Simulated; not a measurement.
**What a trial cell of CrTe₃P relaxes into**

Method: DFT r2SCAN, scalar-relativistic, plane waves, PAW. Cutoff 500 eV, Γ-centred k mesh, Gaussian smearing, collinear spin, first started from parallel moments.

The start puts CrTe₃P on the cubic perovskite structure type (Pm-3m, No. 221), with Cr in place of Sr, P in place of Ti, Te in place of O, at a guessed volume.

```
CELL_PARAMETERS angstrom
4.94599 0.00000 0.00000
0.00000 4.94599 0.00000
0.00000 0.00000 4.94599
ATOMIC_POSITIONS crystal
Cr 0.00000 0.00000 0.00000
Te 0.00000 0.50000 0.50000
Te 0.50000 0.00000 0.50000
Te 0.50000 0.50000 0.00000
P 0.50000 0.50000 0.50000
```

Cell and atoms relax at zero pressure; the relaxation can't lower the symmetry of the start. After a coarse first stage the cell is made exact in the group found at 0.06 Å.

Formation energies are uncorrected and refer to the elements' standard structures at the same level.

(1) What does it relax into?

(2) What are its volume, energy, gap and moment?

## Answers

(1) It keeps Pm-3m (No. 221). The result still has the cubic perovskite structure. Conventional cell: a = 5.246 Å. Around Cr lie 12 Te at 3.71 Å; Te has 2 P at 2.62 Å; P has 6 Te at 2.62 Å.

```
Cr Te P
1.0
     5.24559    0.00000    0.00000
     0.00000    5.24559    0.00000
     0.00000    0.00000    5.24559
Cr Te P
1 3 1
Direct
  0.00000 0.00000 0.00000
  0.00000 0.50000 0.50000
  0.50000 0.00000 0.50000
  0.50000 0.50000 0.00000
  0.50000 0.50000 0.50000
```

(2) The volume per atom is 28.87 Å³. The density is 5.36 g/cm³, the energy over the elements is 0.63 eV/atom and the gap on the 8×8×8 mesh is 0 eV (a metal). The net moment per atom is 0.73 μB. The largest site moment is 4.57 μB.

The final run used a 8×8×8 mesh on its 5-atom cell and 0.10 eV smearing. The k mesh leaves about 4 meV/atom of noise in metals. Spin–orbit coupling is left out. The magnetic state reached may not be the lowest. Symmetry constrained the relaxation, so the result can be a saddle point.

Cost: 3 runs of about 8.5 core-minutes in all, on Arm Neoverse V1 (shared hosts).